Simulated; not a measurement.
Level of theory: DFT PBE, scalar-relativistic, plane waves, PAW. Settings: cutoff 420 eV, Γ-centred meshes spaced at most about 0.3 Å⁻¹ (2π included), Gaussian smearing. No spin polarisation.

Temperature and zero-point effects are left out.

**Question.** Order these relaxed structures of Be3Te2S by energy, lowest first, with the energy over the lowest of them.
A. Space group Cmc2_1 (No. 36), orthorhombic, a = 11.436 Å, b = 6.580 Å, c = 6.269 Å. Around Be on a site of symmetry m lie 2 S at 2.14–2.18 Å and 2 Te at 2.46 Å; Be on a site of symmetry 1 has 1 S at 2.12 Å and 3 Te at 2.44–2.45 Å; Te has 4 Be at 2.44–2.46 Å; around S lie 4 Be at 2.12–2.18 Å.
B. Space group I-4m2 (No. 119), tetragonal, a = 3.833 Å, c = 16.154 Å. Be on a site of symmetry 2mm has 2 S at 2.21 Å and 2 Te at 2.42 Å; around Be on a site of symmetry -4m2 lie 4 Te at 2.41 Å; Te is surrounded by 4 Be at 2.41–2.42 Å; around S lie 4 Be at 2.21 Å.

**Answer.** A (0 meV/atom), B (32 meV/atom). Counting S or Te atoms around Be (for each partner element, those within 1.25 times its shortest distance or 1.15 times the sum of covalent radii, where it is the nearest in units of that sum or under 1.3): A has Be 4; B has Be 4. Both come from invented guesses.

Spin–orbit coupling, which can matter for Te, is left out. Cells relaxed within their symmetry can be saddle points. Some structure types and database cells were kept out of the candidates from the start, so a known form may be missing.
